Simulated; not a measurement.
All numbers below come from DFT PBE, scalar-relativistic, plane waves, PAW. Settings: cutoff 420 eV, Γ-centred meshes spaced at most about 0.3 Å⁻¹, and about 0.25 Å⁻¹ or finer for metals (2π included), Gaussian smearing. No spin polarisation in the final relaxations.

All energies are static (0 K, no zero-point motion). All come from trial cells, and lower structures may exist.

Task: Order these relaxed structures of Hf₂TiN₃ by energy, lowest first, with the energy over the lowest of them.
A.

```
CELL_PARAMETERS angstrom
3.09538 0.00000 0.00000
-1.54769 2.68067 0.00000
0.00000 0.00000 16.05020
ATOMIC_POSITIONS crystal
Hf 0.66667 0.33333 0.08607
Hf 0.66667 0.33333 0.41393
Hf 0.33333 0.66667 0.91393
Hf 0.33333 0.66667 0.58607
Ti 0.66667 0.33333 0.75000
Ti 0.33333 0.66667 0.25000
N 0.00000 0.00000 0.82924
N 0.00000 0.00000 0.17076
N 0.00000 0.00000 0.50000
N 0.00000 0.00000 0.00000
N 0.00000 0.00000 0.32924
N 0.00000 0.00000 0.67076
```

B.

```
CELL_PARAMETERS angstrom
3.16399 0.00000 0.00000
-1.58199 2.74009 0.00000
0.00000 0.00000 7.67369
ATOMIC_POSITIONS crystal
Hf 0.66667 0.33333 0.82424
Hf 0.33333 0.66667 0.17576
Ti 0.00000 0.00000 0.50000
N 0.00000 0.00000 0.00000
N 0.66667 0.33333 0.34226
N 0.33333 0.66667 0.65774
```

Result: B (0 meV/atom), A (71 meV/atom). Forms: B Hf and Ti ordered on rock salt sites, P-3m1; A P6_3/mmc. Counting N atoms around Hf and Ti (those within 1.25 times the shortest such distance or 1.15 times the sum of covalent radii): B has Hf 6, Ti 6; A has Hf 6, Ti 6.

These runs have no spin–orbit coupling, which can matter for Hf. Cells relaxed within their symmetry can be saddle points. Some types were kept out of the candidates beforehand, so the set may lack a known form.

Of two of the runs behind this (PBE cell relaxation; inputs of 6 to 12 atoms), the shorter took 2.2 min of wall time and the longer 3.8 min, on one thread of Intel Xeon at 2.7 GHz. Launch command: `dft run input.yaml --threads 1 --pin off --max-ram 2560MiB --backend cpu --events-out ev --progress --plain --runs-dir out`. The hosts were shared, and the program was a development build.
